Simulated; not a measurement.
CaS: relaxation

input.yaml:

```yaml
crystal:
  lattice:
    - [0.0, 2.723167, 2.723167]
    - [2.723167, 0.0, 2.723167]
    - [2.723167, 2.723167, 0.0]
  atoms:
    - { symbol: Ca, position: [0.0, 0.0, 0.0] }
    - { symbol: S, position: [0.5, 0.5, 0.5] }
  symmetry: { tolerance: 0.0003 }
kpoints:
  mp_grid: { grid: [8, 8, 8], shift: [0, 0, 0] }
magnetization:
  spin_polarized: false
scf:
  occupations: { method: fermi_dirac, width: 0.05 }
  lower_state_search: "off"
hamiltonian:
  pseudopotentials: { kind: paw }
  xc: r2scan
basis:
  ecutwfc: 500
  fft_grid_basis: typed
relax:
  max_steps: 60
  cell: { p_target: 5.0 }
output:
  forces: true
  stress: true
  eigenvalues: true
  bader: true
  populations: true
  elf: true
  write_potential: true
  volumetric_format: npy
  dos:
    e_range: [-12, 8]
    de: 0.05
    projected: { site_lists: { Ca: [Ca], S: [S] } }
  write_density: true
checkpoint:
  read: saved_state
```

Run with:

```bash
dft run input.yaml --threads 2 --pin off --max-ram 3584MiB --backend cpu --events-out ev --progress --plain --runs-dir out
```

Origin of the cell: a known structure type with other elements, at an estimated volume, so it need not be a known compound.

The saved state is a converged single point of the same cell.

Steps («new basis» is an SCF on plane waves selected anew at the same cell):

```json
{"step": "1", "ΔH (meV/atom)": "0.0", "max force component (eV/Å)": "0.000", "P (GPa)": "10.87", "volume (Å³)": "40.39", "SCF iterations": "4", "step was": "accepted"}
{"step": "2", "ΔH (meV/atom)": "-12.5", "max force component (eV/Å)": "0.000", "P (GPa)": "1.71", "volume (Å³)": "44.99", "SCF iterations": "7", "step was": "accepted"}
{"step": "3", "ΔH (meV/atom)": "-22.9", "max force component (eV/Å)": "0.000", "P (GPa)": "4.68", "volume (Å³)": "43.22", "SCF iterations": "5", "step was": "accepted"}
{"step": "4", "ΔH (meV/atom)": "-23.0", "max force component (eV/Å)": "0.000", "P (GPa)": "5.02", "volume (Å³)": "43.04", "SCF iterations": "3", "step was": "accepted"}
{"step": "5", "ΔH (meV/atom)": "-23.2", "max force component (eV/Å)": "0.000", "P (GPa)": "5.02", "volume (Å³)": "43.04", "SCF iterations": "5", "step was": "new basis"}
```

Before:

Space group Fm-3m (No. 225); the run's cell has a = 3.851 Å, b = 3.851 Å, c = 3.851 Å, α = 60.00°, β = 60.00°, γ = 60.00°. Shortest distances: Ca–S 2.72 Å.

After:

Space group Fm-3m (No. 225); the run's cell has a = 3.934 Å, b = 3.934 Å, c = 3.934 Å, α = 60.00°, β = 60.00°, γ = 60.00°. Shortest distances: Ca–S 2.78 Å.

```
CELL_PARAMETERS angstrom
0.00000 2.78152 2.78152
2.78152 0.00000 2.78152
2.78152 2.78152 0.00000
ATOMIC_POSITIONS crystal
Ca 0.00000 0.00000 0.00000
S 0.50000 0.50000 0.50000
```

```
Enthalpy lowered by     : 23.2 meV/atom
Volume change           : 6.57 %
Final pressure          : 5.02 GPa
Relaxation steps listed : 5
```

Caveats: the relaxation held the start's symmetry, so the end may be a saddle point.

Time: 12 s on 2 threads of Arm Neoverse V1, on a shared host, peak memory 0.42 GiB, from a saved density.
